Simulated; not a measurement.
# Relaxing silicon (fcc)

Level of theory: DFT, PBEsol, plane waves (420 eV) with PAW, scalar-relativistic. (PAW data from PBE, frozen cores regenerated.)

k-point mesh 14×14×14, Fermi-Dirac smearing 0.1 eV, no spin polarisation. Cell and atoms relax.

Starting structure:

```yaml
crystal:
  lattice:
    - [0.0, 1.9581061854, 1.9581061854]
    - [1.9581061854, 0.0, 1.9581061854]
    - [1.9581061854, 1.9581061854, 0.0]
  atoms:
    - { symbol: Si, position: [0.0, 0.0, 0.0] }
hamiltonian:
  xc: pbesol
  pseudopotentials:
    kind: paw
    paw:
      Si: "pseudopotentials/Si.paw"
basis:
  ecutwfc: 420
  fft_grid_basis: typed
kpoints:
  mp_grid: { grid: [14, 14, 14], shift: [0, 0, 0] }
magnetization:
  spin_polarized: false
scf:
  occupations: { method: fermi_dirac, width: 0.1 }
relax:
  max_steps: 60
  f_tol: 0.01
  cell: {}
```

The pressure at the start is -5.4 GPa. By how much does the volume change?

From 15.02 to 14.03 Å³ per atom, -6.6 %. The final cell has a = 3.828 Å.

How much energy does the relaxation gain?

17.7 meV per atom.

Run time: the PBEsol relaxation behind this took 1.9 s on 2 threads of Arm Neoverse V1. The host was shared, so the time is rough. The program was a development build.
